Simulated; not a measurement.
# Two states of K₂MnS₂

```xyz
10
Lattice="6.2220 0.0000 0.0000 -3.1020 -7.2549 0.0000 0.0000 0.0000 20.6502" Properties=species:S:1:pos:R:3 pbc="T T T"
Mn    1.6056   -3.1188    5.8525
Mn    4.6398   -3.2335    5.8313
S     3.1381   -6.5622    1.4911
S    -0.0061   -3.7154    3.9738
S     3.1600   -1.7516    0.3556
S     3.1200   -1.3299    5.3199
K    -0.0717   -2.7070    0.9180
K     0.0670   -0.3861    4.6300
K     0.0121   -6.5610    2.6640
K     3.1302   -3.5954    2.8157
```

Method: r2SCAN; PAW, plane waves to 500 eV, 3×3×1 Γ-centred mesh, gaussian occupations (width 0.1676 eV), atoms fixed.

State A: Mn1 up, Mn2 down, S3 down, S5 down (collinear spin). State B: Mn1 up, Mn2 up, S3 down, S5 down (collinear spin).

Problem. Which state is lower, and how do they differ?

Solution. State A is lower by 9.7 meV an atom at zero smearing; in free energy at this smearing B lies +10.3 meV an atom from A. So small a gap isn't resolved on this mesh where a state is a metal.

```json
{"state": "A", "free energy (meV/atom)": "0.0", "largest moment in a small sphere (μB)": "4.32", "net moment (μB/cell)": "1.98", "gap on mesh (eV)": "0.06 (under the smearing)", "pressure (GPa)": "-0.8", "largest force (eV/Å)": "1.54"}
{"state": "B", "free energy (meV/atom)": "10.3", "largest moment in a small sphere (μB)": "4.22", "net moment (μB/cell)": "8.00", "gap on mesh (eV)": "0.07 (under the smearing)", "pressure (GPa)": "-0.8", "largest force (eV/Å)": "1.45"}
```

Origin: a slab in vacuum, so it need not be a known compound. Caveats: the exchange-correlation potential is rough where the density is thin; semilocal functionals often miss the gap of such magnets; the k mesh is coarse if the cell is a metal; atoms or cell far from equilibrium; wide smearing; stress is the mean over slab and vacuum.

Of two timed runs behind this (inputs of 10 atoms), the shorter needed 2.6 min of wall time and the longer 2.7 min, on 4 threads (processor not recorded). The program was a development build.
